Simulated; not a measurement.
A plane-wave DFT run (scalar-relativistic PAW potentials unless the input names others): input and command.

```yaml
crystal:
  lattice:
    - [7.70899156, 0.0, 0.0]
    - [0.0, 4.3123240064, 0.0]
    - [0.0, 0.0, 10.2061847715]
  atoms:
    - { symbol: Ba, position: [0.0122983081, 0.25, 0.1926310937] }
    - { symbol: Ba, position: [0.4877016919, 0.75, 0.6926310937] }
    - { symbol: Ba, position: [0.5122983081, 0.25, 0.3073689063] }
    - { symbol: Ba, position: [0.9877016919, 0.75, 0.8073689063] }
    - { symbol: Al, position: [0.1253836189, 0.25, 0.5498198518] }
    - { symbol: Al, position: [0.3746163811, 0.75, 0.0498198518] }
    - { symbol: Al, position: [0.6253836189, 0.25, 0.9501801482] }
    - { symbol: Al, position: [0.8746163811, 0.75, 0.4501801482] }
    - { symbol: Ge, position: [0.78626481, 0.25, 0.5732860848] }
    - { symbol: Ge, position: [0.71373519, 0.75, 0.0732860848] }
    - { symbol: Ge, position: [0.28626481, 0.25, 0.9267139152] }
    - { symbol: Ge, position: [0.21373519, 0.75, 0.4267139152] }
basis:
  ecutwfc: 420
kpoints:
  mp_grid: { grid: [6, 8, 4] }
hamiltonian:
  xc: scan0x
scf:
  occupations: { method: gaussian, width: 0.1 }
  max_iter: 100
output:
  forces: true
  eigenvalues: true
  stress: true
```

```bash
dft run input.yaml --threads 1 --pin off --max-ram 2560MiB --backend cpu --events-out ev --progress --plain --runs-dir out
```

Task: Will this input run?

Result: The program refuses it, because of an unknown functional (hamiltonian.xc: "pbe" → "scan0x"). With the sound run's settings it is accepted.

Abridged log:
```
Error: YAML parse error: error: line 24 column 7: hamiltonian.xc: unknown variant `scan0x`, expected one of `lda`, `lda-pw`, `pw92`, `pbe`, `pbesol`, `rpbe`, `revpbe`, `blyp`, `pbe0`, `revpbe0`, `b3lyp`, `b3lyp5`, `hse06`, `wpbeh`, `hiss`, `lc_wpbe`, `cam_b3lyp`, `hf`, `r2scan`, `r2scanh`, `r2scan0`, `r2scan50`
  --> <input>:24:7
   |
22 |   mp_grid: { grid: [6, 8, 4] }
23 | hamiltonian:
24 |   xc: scan0x
   |       ^ hamiltonian.xc: unknown variant `scan0x`, expected one of `lda`, `lda-pw`, `pw92`, `pbe`, `pbesol`, `rpbe`, `revpbe`, `blyp`, `pbe0`, `revpbe0`, `b3lyp`, `b3lyp5`, `hse06`, `wpbeh`, `hiss`, `lc_wpbe`, `cam_b3lyp`, `hf`, `r2scan`, `r2scanh`, `r2scan0`, `r2scan50`
25 | scf:
26 |   occupations: { method: gaussian, width: 0.1 }
   |
```